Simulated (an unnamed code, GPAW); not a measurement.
Zn2SeS: PBE in single-zeta orbitals, run from Python

These are simulated results from GPAW 26.7.0, not measurements. The cell was built from a prototype and was relaxed with r2SCAN in plane waves (unnamed code). It may be hypothetical. All runs are without spin polarisation.

The symmetry is P-4m2 (No. 115, tetragonal); conventional cell a = 3.909 Å, c = 5.523 Å, 21.10 Å³ an atom. S has 4 Zn at 2.35 Å; Zn has 2 S at 2.35 Å and 2 Se at 2.43 Å; Se has 4 Zn at 2.43 Å.

The basis is minimal: single zeta, one radial function for each shell that the log's basis lists. It describes the filled bands fairly and the empty ones poorly.

Input script:

```python
import json
from ase import Atoms
from gpaw import GPAW, PW, FermiDirac

atoms = Atoms(['S', 'Zn', 'Se', 'Zn'],
              cell=[[3.909068, 0.0, -0.0], [-0.0, 3.909068, 0.0], [-0.0, 0.0, 5.522662]],
              scaled_positions=[[-0.0, 0.0, -0.0], [0.0, 0.5, 0.762914], [0.5, 0.5, 0.5], [0.5, 0.0, 0.237086]],
              pbc=True)
calc = GPAW(mode='lcao', basis='sz(dzp)', h=0.2, xc='PBE', kpts={'size': (4, 4, 4), 'gamma': True},
            occupations=FermiDirac(0.02), maxiter=100, legacy_gpaw=True, txt='gpaw.txt')
atoms.calc = calc
res = {'energy': atoms.get_potential_energy(force_consistent=True)}
res['electrons'] = calc.get_number_of_electrons()
res['k'] = calc.get_ibz_k_points().tolist()
res['levels'] = [calc.get_eigenvalues(kpt=i).tolist() for i in range(len(res['k']))]
points = [[0.0, 0.0, 0.0], [0.0, 0.5, 0.0], [0.5, 0.5, 0.0], [0.0, 0.0, 0.5], [0.0, 0.5, 0.5], [0.5, 0.5, 0.5]]
bands = calc.fixed_density(kpts=points, symmetry='off', txt='bands.txt')
res['points'] = [bands.get_eigenvalues(kpt=i).tolist() for i in range(len(points))]
json.dump(res, open('results.json', 'w'))
print('free energy (eV):', round(res['energy'], 5))
```

Command: `python run.py`.

The log gpaw.txt, trimmed of paths, versions and times, then the last line on the terminal. An iter line gives the energy in eV and the logarithms of the changes of orbitals (plane waves alone) and density (c: converged):

```
___ ___ ___ _ _ _
 |   |   |_  | | | |

 | | | | | . | | | |

 |__ |  _|___|_____|  26.7.0
 |___|_|

Input parameters:
  basis: sz(dzp)
  h: 0.2
  kpts: {gamma: True,
         size: (4, 4, 4)}
  maxiter: 100
  mode: lcao
  occupations: {fixmagmom: False,
                name: fermi-dirac,
                width: 0.02}
  xc: PBE

System changes: positions, numbers, cell, pbc, initial_charges, initial_magmoms

Initialize ...

species:
  S:
    name:    Sulfur
    Z:       16.0
    valence: 6
    core:    10
    charge:  0.0  # [|e|]
    compensation charges:
      type: gauss
      rc: 0.24  # [Å]
      lmax: 2
    cutoffs:
      filter: 1.77  # [Å]
      core: 1.66  # [Å]
    projectors
    | kind |    occ | energy [eV] | rcut [Å] |

    |------|--------|-------------|----------|

    |   3s |  2.000 |     -17.254 |    0.974 |

    |   3p |  4.000 |      -7.008 |    0.979 |

    |    s |        |       9.957 |    0.974 |

    |    p |        |      20.203 |    0.979 |

    |    d |        |       0.000 |    0.900 |

    LCAO basis set for S:
      Name: sz(dzp)
      Number of radial functions: 2
      Number of spherical harmonics: 4
        l=0, rc=5.5156 Bohr: 3s-sz confined orbital
        l=1, rc=6.9375 Bohr: 3p-sz confined orbital
      Number of RI-basis functions 0

  Zn:
    name:    Zinc
    Z:       30.0
    valence: 12
    core:    18
    charge:  0.0  # [|e|]
    compensation charges:
      type: gauss
      rc: 0.37  # [Å]
      lmax: 2
    cutoffs:
      filter: 2.14  # [Å]
      core: 2.28  # [Å]
    projectors
    | kind |    occ | energy [eV] | rcut [Å] |

    |------|--------|-------------|----------|

    |   4s |  2.000 |      -5.977 |    1.286 |

    |   4p |  0.000 |      -1.117 |    1.270 |

    |   3d | 10.000 |     -10.142 |    1.180 |

    |    s |        |      21.234 |    1.286 |

    |    p |        |      26.095 |    1.270 |

    |    d |        |      17.070 |    1.180 |

    LCAO basis set for Zn:
      Name: sz(dzp)
      Number of radial functions: 3
      Number of spherical harmonics: 9
        l=0, rc=8.1562 Bohr: 4s-sz confined orbital
        l=1, rc=12.4062 Bohr: 4p-sz confined orbital
        l=2, rc=4.3594 Bohr: 3d-sz confined orbital
      Number of RI-basis functions 0

  Se:
    name:    Selenium
    Z:       34.0
    valence: 6
    core:    28
    charge:  0.0  # [|e|]
    compensation charges:
      type: gauss
      rc: 0.27  # [Å]
      lmax: 2
    cutoffs:
      filter: 1.77  # [Å]
      core: 2.67  # [Å]
    projectors
    | kind |    occ | energy [eV] | rcut [Å] |

    |------|--------|-------------|----------|

    |   4s |  2.000 |     -17.277 |    0.847 |

    |   4p |  4.000 |      -6.512 |    1.005 |

    |    s |        |       9.935 |    0.847 |

    |    p |        |      20.699 |    1.005 |

    |    d |        |       0.000 |    0.847 |

    LCAO basis set for Se:
      Name: sz(dzp)
      Number of radial functions: 2
      Number of spherical harmonics: 4
        l=0, rc=5.7344 Bohr: 4s-sz confined orbital
        l=1, rc=7.2656 Bohr: 4p-sz confined orbital
      Number of RI-basis functions 0

Reference energy: -174683.805334  # eV

Spin-paired calculation

Convergence criteria:
 Maximum [total energy] change in last 3 cyles: 0.0005 eV / valence electron
 Maximum integral of absolute [dens]ity change: 0.0001 electrons / valence electron
 Maximum integral of absolute [eigenst]ate change: 4e-08 eV^2 / valence electron
 Maximum number of scf [iter]ations: 100
 (Square brackets indicate name in SCF output, whereas a 'c' in
 the SCF output indicates the quantity has converged.)

Symmetries present (total): 8

  ( 1  0  0)  ( 1  0  0)  ( 0  1  0)  ( 0  1  0)  ( 0 -1  0)  ( 0 -1  0)
  ( 0  1  0)  ( 0 -1  0)  ( 1  0  0)  (-1  0  0)  ( 1  0  0)  (-1  0  0)
  ( 0  0  1)  ( 0  0  1)  ( 0  0 -1)  ( 0  0 -1)  ( 0  0 -1)  ( 0  0 -1)

  (-1  0  0)  (-1  0  0)
  ( 0  1  0)  ( 0 -1  0)
  ( 0  0  1)  ( 0  0  1)

64 k-points: 4 x 4 x 4 Monkhorst-Pack grid + [1/8,1/8,1/8]
18 k-points in the irreducible part of the Brillouin zone
       k-points in crystal coordinates                weights
   0:     0.00000000    0.00000000    0.00000000          1/64
   1:     0.00000000    0.00000000    0.25000000          2/64
   2:     0.00000000    0.00000000    0.50000000          1/64
   3:     0.25000000    0.00000000    0.00000000          4/64
   4:     0.25000000    0.00000000    0.25000000          8/64
   5:     0.25000000    0.00000000    0.50000000          4/64
   6:     0.25000000    0.25000000    0.00000000          4/64
   7:     0.25000000    0.25000000    0.25000000          8/64
   8:     0.25000000    0.25000000    0.50000000          4/64
   9:     0.50000000    0.00000000    0.00000000          2/64
          ...
  17:     0.50000000    0.50000000    0.50000000          1/64

Wave functions: LCAO
  Diagonalizer: Serial LAPACK
  Atomic Correction: dense with blas
  Data-type: complex

Occupation numbers: Fermi-Dirac:
  width: 0.0200  # eV

Eigensolver
   LCAO using direct dense diagonalizer

Densities:
  Coarse grid: 20*20*28 grid
  Fine grid: 40*40*56 grid
  Total Charge: 0.000000

Density mixing:
  Method: separate
  Backend: msr1
  Linear mixing parameter: 0.05
  old densities: 10
  Width of damping distribution: 1.1
  Damping of long wavelength oscillations: 20

Hamiltonian:
  XC and Coulomb potentials evaluated on a 40*40*56 grid
  Using the PBE Exchange-Correlation functional
  Interpolation: tri-quintic (5. degree polynomial)
  Poisson solver: FastPoissonSolver using
    Stencil: 6*3+1=19 point O(h^6) finite-difference Laplacian
    FFT axes: [np.int64(0), np.int64(1), np.int64(2)]
    FST axes: []

XC parameters: PBE with 2 nearest neighbor stencil

Total number of cores used: 1

Number of atoms: 4
Number of atomic orbitals: 26
Number of bands in calculation: 26
Number of valence electrons: 36
Bands to converge: occupied

... initialized

Initializing position-dependent things.

Density initialized from atomic densities
   .---------.
  /|         |

 * |         |

 |Zn         |

 | |   Se    |

 | |         |

 | |         |

 | .--Zn-----.
 |/         /
 S---------*
Positions:
   0 S      0.000000    0.000000    0.000000    ( 0.0000,  0.0000,  0.0000)
   1 Zn     0.000000    1.954534    4.213316    ( 0.0000,  0.0000,  0.0000)
   2 Se     1.954534    1.954534    2.761331    ( 0.0000,  0.0000,  0.0000)
   3 Zn     1.954534    0.000000    1.309346    ( 0.0000,  0.0000,  0.0000)

Unit cell:
           periodic     x           y           z      points  spacing
  1. axis:    yes    3.909068    0.000000   -0.000000    20     0.1955
  2. axis:    yes   -0.000000    3.909068    0.000000    20     0.1955
  3. axis:    yes   -0.000000    0.000000    5.522662    28     0.1972

  Lengths:   3.909068   3.909068   5.522662
  Angles:   90.000000  90.000000  90.000000

Effective grid spacing dv^(1/3) = 0.1960

iter:   1   -10.148649        c
iter:   2   -10.128709        c -1.30
iter:   3   -10.036138        c -1.32
iter:   4   -10.034198        c -2.15
iter:   5   -10.033853c       c -2.88
iter:   6   -10.033844c       c -3.74
iter:   7   -10.033840c       c -3.95
iter:   8   -10.033839c       c -4.98c

Converged after 8 iterations.

Energy contributions relative to reference atoms: (reference = -174683.805334)

Kinetic:        +61.004447
Potential:      -51.439544
External:        +0.000000
XC:             -19.819914
Entropy (-ST):   -0.000000
Local:           +0.221171
SIC:             +0.000000
--------------------------
Free energy:    -10.033839
Extrapolated:   -10.033839

Showing only first 2 kpts
 Kpt  Band  Eigenvalues  Occupancy
  0    16      4.02481    2.00000
  0    17      4.02481    2.00000
  0    18      5.56464    0.00000
  0    19      8.32136    0.00000

  1    16      3.61848    2.00000
  1    17      3.61848    2.00000
  1    18      6.89216    0.00000
  1    19      8.45978    0.00000

Fermi level: 4.86427

Gap: 1.540 eV
Transition (v -> c):
  (s=0, k=0, n=17, [0.00, 0.00, 0.00]) -> (s=0, k=0, n=18, [0.00, 0.00, 0.00])
No difference between direct/indirect transitions

free energy (eV): -10.03384
```

The gap in the log is over the mesh alone; results.json adds the listed points. PBE in single-zeta orbitals gives a gap of 1.54 eV. On the same cell, plane-wave PBE (unnamed code, 6×6×6 k points and the special points) gives a gap of 1.62 eV and r2SCAN a gap of 2.17 eV; on shared hosts these took about 13 and 30 core-seconds on the 4-atom cell. Semilocal gaps usually lie below measured ones.

Spin-orbit coupling is left out.
